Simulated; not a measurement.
Level of theory: DFT PBE, scalar-relativistic, plane waves, PAW. Settings: cutoff 420 eV, Γ-centred meshes spaced at most about 0.3 Å⁻¹, and about 0.25 Å⁻¹ or finer for metals (2π included), Gaussian smearing. No spin polarisation.

Each guess is relaxed in cell and atoms at zero pressure, on a coarse mesh first where it starts far from rest and then on a converged one. The steps can't lower the symmetry of the start, but it can rise. Energies are static (0 K, no zero-point motion).

Two unrelaxed guesses for BeZn2Se3:

A.

```
CELL_PARAMETERS angstrom
5.64772 0.00000 0.00000
-2.82386 4.89107 0.00000
0.00000 0.00000 4.63346
ATOMIC_POSITIONS crystal
Be 0.00000 0.00000 0.50000
Zn 0.66667 0.33333 0.29300
Zn 0.33333 0.66667 0.70700
Se 0.50000 0.00000 0.00000
Se 0.00000 0.50000 0.00000
Se 0.50000 0.50000 0.00000
```

B.

```
CELL_PARAMETERS angstrom
6.14875 0.00000 0.00000
-3.07437 5.32497 0.00000
0.00000 0.00000 3.53788
ATOMIC_POSITIONS crystal
Be 0.00000 0.00000 0.50000
Zn 0.33333 0.66667 0.50000
Zn 0.66667 0.33333 0.50000
Se 0.00000 0.50000 0.00000
Se 0.50000 0.00000 0.00000
Se 0.50000 0.50000 0.00000
```

Task: Where do they end, and which end is lower?

Result: A ends lower, by 79 meV/atom. A: P-3m1 at 21.3 Å³/atom → P6/mmm at 24.8 Å³/atom; B: P6/mmm at 19.3 Å³/atom → P6/mmm at 23.1 Å³/atom. Counting Se atoms around Be and Zn (those within 1.25 times the shortest such distance or 1.15 times the sum of covalent radii; the shortest distance is added where it is long for a bond), the end of A has Be 12 from 4.1 Å, Zn 6 and the end of B has Be 12 from 3.8 Å, Zn 6. End of A. Conventional cell: a = 7.718 Å, c = 2.886 Å. Be has 2 Be at 2.89 Å (long contacts); Zn is surrounded by 6 Se at 2.65 Å and 2 Zn at 2.89 Å; Se has 4 Zn at 2.65 Å and 2 Se at 2.89 Å. End of B. Conventional cell: a = 6.714 Å, c = 3.548 Å. Be is surrounded by 2 Be at 3.55 Å, 12 Se at 3.80 Å and 6 Zn at 3.88 Å (long contacts); Zn is surrounded by 6 Se at 2.63 Å, 2 Zn at 3.55 Å, 3 Zn at 3.88 Å and 3 Be at 3.88 Å; around Se lie 4 Zn at 2.63 Å, 6 Se at 3.36–3.55 Å and 4 Be at 3.80 Å.

Ends held by symmetry can be saddle points. Neither end is the lowest form computed: that has Be and Zn ordered on wurtzite sites, space group Cmc2_1 (No. 36) and lies 1.20 eV/atom below the better end. Even the lowest of the cells shown lies +0.48 eV/atom against the elements. Some types were kept out of the candidates beforehand, so the set may lack a known form.
